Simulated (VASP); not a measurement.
System: NiF$_{2}$, 6 atoms in the cell.

Theory: VASP 6.6.1, r²SCAN, plane waves, standard recommended PAW potentials.

Cutoff 520 eV; orbitals from an earlier step on the same cell; potentials Ni_pv F; PREC = Accurate; k-mesh 4×4×6 Γ-centred; Fermi–Dirac smearing of 0.05 eV; starting moments Ni1 2, Ni2 -2 μB.

```xyz
6
Lattice="4.6500 0.0000 0.0000 0.0000 4.6500 0.0000 0.0000 0.0000 3.0840" Properties=species:S:1:pos:R:3 pbc="T T T"
Ni    0.0000    0.0000    0.0000
Ni    2.3250    2.3250    1.5420
F     1.4136    1.4136    0.0000
F     3.2364    3.2364    0.0000
F     3.7386    0.9114    1.5420
F     0.9114    3.7386    1.5420
```

(1) What pressure does the calculation give?

(2) Which atom feels the largest force? Give all forces.

(3) What net moment does the cell keep?

(4) Metal or insulator on this mesh?

Results:

(1) The pressure is -2.08 GPa, so at these settings the cell is stretched and would shrink.

(2) F3 and F4 and F5 and F6, 0.058 eV/Å each.

```csv
atom,Fx (eV/Å),Fy (eV/Å),Fz (eV/Å),moment (μB)
Ni1,0.000,0.000,0.000,1.75
Ni2,0.000,0.000,0.000,-1.75
F3,-0.041,-0.041,0.000,-0.03
F4,0.041,0.041,0.000,-0.03
F5,-0.041,0.041,0.000,0.03
F6,0.041,-0.041,0.000,0.03
```
Site moments are counted near each atom and needn't add up to the net moment.

(3) 0.00 μB per cell.

(4) Gapped, with 3.01 eV between the highest filled and lowest empty level on the mesh.

VASP prints the stress at a fixed plane-wave basis, so it holds the Pulay stress of this cutoff.

A gap read on the mesh is an upper bound of this method's gap, since the mesh can miss a band edge. One magnetic order was tried; another may lie lower. Potentials made with PBE were used with another functional. Semilocal functionals give gaps that mostly lie well below measured ones.

Run time: the VASP run behind this (6 atoms in its input) took 1.7 min on one MPI rank (processor not recorded). Launch command: `vasp_std`. The host was shared, so the time is rough.
